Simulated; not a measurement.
# SmBi (rocksalt structure)

The computed numbers are results of PBE, scalar-relativistic (collinear spin) in a plane-wave PAW code at 420 eV, 10×10×5 k-mesh, Gaussian smearing of 0.05 eV; PAW files: the program's generated set soft_2.

```
CELL_PARAMETERS angstrom
0.00000 3.28744 3.28744
3.28744 0.00000 3.28744
6.57487 6.57487 0.00000
ATOMIC_POSITIONS crystal
Sm 0.50000 0.50000 0.25000
Bi 0.00000 0.00000 0.00000
Sm 0.50000 0.50000 0.75000
Bi 0.00000 0.00000 0.50000
```

The start was a prototype's sites filled with these elements; the Crystallography Open Database holds the compound in this structure.

Magnetic state: antiferromagnetic, site spin moments Sm 5.61, -5.61 μB.

Cell and atoms are those of this level's equilibrium.

Path: Γ–X–U | K–Γ–L–W–X, with Γ = (0.000, 0.000, 0.000), X = (0.500, 0.000, 1.000), U = (0.625, 0.250, 1.250), K = (0.375, 0.375, 1.500), L = (0.500, 0.500, 1.000), W = (0.500, 0.250, 1.500) in reciprocal vectors of the calculation's cell.

The run's cell is 2 times the crystal's primitive cell, to hold the magnetic order, so the bands are folded.

Bands as a text map, energy in eV from the Fermi level (dashes), each leg drawn with the same width, + spin up, o spin down, # both:
```
  3.71 |################################################
  3.43 |################################################
  3.14 |##### ####################  # ##################
  2.86 |###  #       ##    ###### ## #      #####       
  2.57 |##             ##   ## #  ###        #   #      
  2.29 |#                   #######         #           
  2.00 | #            # #          #              #     
  1.71 |  #          # #   #        #      #       #    
  1.43 |#  #       ##    ##    #          #         #   
  1.14 |##  #     #           ###    #   #           #  
  0.86 |  #  ## ##           #   #    # #             # 
  0.57 | # ##  #          #  #   ##    #               #
  0.29 |    #######    #######    ########           ###
  0.00 |################################################
 -0.29 |################################################
 -0.57 |################################################
 -0.86 |################### #######  ###################
 -1.14 |            ###  #        ###     ##### ###     
 -1.43 |   #         ####   #                 #####     
 -1.71 |      ####### ## ##        # ######  #     #####
 -2.00 |    ##          #  #        #      ##           
 -2.29 |   ##          # ## #      ##       #####       
 -2.57 |  #  #       ##      #    #        #     ###    
 -2.86 | #    #  ####         # ##   ##  ##         ##  
 -3.14 |#      ##              #       ##             ##
 -3.43 |                                                
 -3.71 |                                                
 -4.00 |                                                
        Γ      X      UK       Γ       L       W       X
```

By these bands, is it a metal or an insulator, and if it has a gap, where are the band edges on this path?

A metal: bands cross the Fermi level.

Without a U the open 4f shell is pinned at the Fermi level, an artefact: in the real crystal it splits into occupied and empty levels away from it, and its large orbital moment is missing here. Spin–orbit coupling, which matters for such heavy elements, is left out. The run wasn't fully tested for a lower electronic state. Site moments are of spin, integrated over atomic spheres.

The open shells may stand above their lowest state, and forces and pressures are less sure for it. The relaxed cell is 10 % larger in volume than the cell of this structure in the Crystallography Open Database (32.19 Å³/atom, 1963).

Time and hardware: the run behind this (4 atoms in its input, 2 SCF iterations) needed 3.7 min (wall time) on 2 threads of Arm Neoverse V2, with a peak memory of 2.1 GiB. Command: `dft run input.yaml --threads 2 --pin off --max-ram 2662MiB --backend cpu --events-out ev --progress --plain --runs-dir out`. The host was shared, and the program was a development build.
